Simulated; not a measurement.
# RuN: changes ranked by their effect on the pressure

```
CELL_PARAMETERS angstrom
0.00000 2.15263 2.15263
2.15263 0.00000 2.15263
2.15263 2.15263 0.00000
ATOMIC_POSITIONS crystal
Ru 0.00000 0.00000 0.00000
N 0.50000 0.50000 0.50000
```

Atoms are numbered in the order listed.

The cell was built from the rocksalt type and relaxed in the same program, and has space group Fm-3m; it needn't be a known or the stable phase.

Spin polarisation is left out, and whether a magnetic state lies lower isn't shown here.

Theory: DFT, PBE, all-electron LAPW, scalar-relativistic.

The runs use a Γ-centred 14×14×14 k mesh, Fermi–Dirac smearing of 0.08 eV, basis error target 0.5 meV/atom, no spin polarisation.

In this reference run the pressure is -0.1 GPa (positive in compression). Each change below is made alone, on the same k mesh, with fractional coordinates held unless an atom is moved; x, y and z are the Cartesian axes.

Problem. One change shifts the pressure by -7.0 GPa. Which?
A. volume scaled by 1.025
B. functional r2scan
C. x and y strained by +1 %, z held
D. no relativity
E. z strained by +1.5 % at fixed volume
F. atom 2 (N) moved by (0.1200, 0.0000, 0.0000) Å

Solution. A. The others give: atom 2 (N) moved by (0.1200, 0.0000, 0.0000) Å, +1.7 GPa; no relativity, +5.1 GPa; x and y strained by +1 %, z held, -5.7 GPa; z strained by +1.5 % at fixed volume, +0.2 GPa; functional r2scan, -3.9 GPa.

Time and hardware: 7 timed runs behind this (inputs of 2 atoms) needed 16 to 96 s of wall time each (median 53 s), on one thread (processor not recorded). The program was a development build.
